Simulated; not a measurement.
**Two states of LaFeO3**

```
CELL_PARAMETERS angstrom
3.90076 0.00000 0.00000
0.00000 3.90076 0.00000
0.00000 0.00000 3.90076
ATOMIC_POSITIONS crystal
Fe 0.00000 0.00000 0.00000
O 0.50000 0.00000 0.00000
O 0.00000 0.50000 0.00000
O 0.00000 0.00000 0.50000
La 0.50000 0.50000 0.50000
```

Level: PBE, with U_eff = 5.74 eV on Fe d (all-electron-ortho-atomic projectors); 420 eV; 6×6×6 Γ-centred mesh; fermi-dirac occupations (width 0.1 eV); the program, fixed geometry.

State A: Fe1 up (collinear spin). State B: no moments (no spin polarisation).

Q: Compare the two self-consistent states.

A: State A is lower by 385.6 meV an atom at zero smearing; in free energy at this smearing B lies +374.4 meV an atom from A.

| state | free energy (meV/atom) | largest moment in a small sphere (μB) | net moment (μB/cell) | gap on mesh (eV) | pressure (GPa) | largest force (eV/Å) |
| --- | --- | --- | --- | --- | --- | --- |
| A | 0.0 | 3.97 | 4.99 | 0.56 | 9.7 | 0.00 |
| B | 374.4 | 0.00 | 0.00 | metal | -7.9 | 0.00 |

Origin: a known structure type with other elements, at an estimated volume, so it need not be a known compound. Caveats: gaps of Fe, Co and Ni magnets come out low on these datasets; odd electron count without spin polarisation, so a magnetic state may lie lower.

Of two timed runs behind this (inputs of 5 atoms), the shorter took 47 s of wall time and the longer 75 s, on one thread (processor not recorded). The program was a development build.
